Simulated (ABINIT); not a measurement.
ZnP, 2 atoms in the cell. Symmetry: Pm-3m, No. 221, cubic system. Conventional cell: a = 3.419 Å, b = 3.419 Å, c = 3.419 Å, α = 90.00°, β = 90.00°, γ = 90.00°. Zn (site symmetry m-3m) has 8 P at 2.96 Å as nearest neighbours. P (site symmetry m-3m) is surrounded by 8 Zn at 2.96 Å. The cell was built by a generator and needn't be a form met in nature.

* Program: ABINIT 10.8.3 (patched build)
* Task: optical spectrum
* Functional: PBE
* Potentials or basis: PseudoDojo NC SR PBE v0.4.1 standard
* Cutoff: 1143 eV
* k mesh: 8 × 8 × 8, shifted
* Occupations: fermi-dirac, width 0.05 eV
* Spin: no spin polarisation
* Bands in the sums: 20
* Broadening (eV): 0.05
* Scissor shift (eV): 0
* Tensor components: [11]

Potentials or basis: PseudoDojo NC SR PBE v0.4.1 standard.

Launch:

```console
$ abinit run.abi > log 2>&1
$ optic optic.abi > optic.log 2>&1
```

Hardware: 1 thread of Arm Neoverse V1, with other jobs on the host.

Q: How long does it take, and how much memory?

A: Run time: 2.3 min on 1 thread of Arm Neoverse V1, with other jobs on the host, peak memory 0.77 GiB. Counts: scf iterations 17, mpi ranks 1, k points 20, bands 17, plane waves 3535.
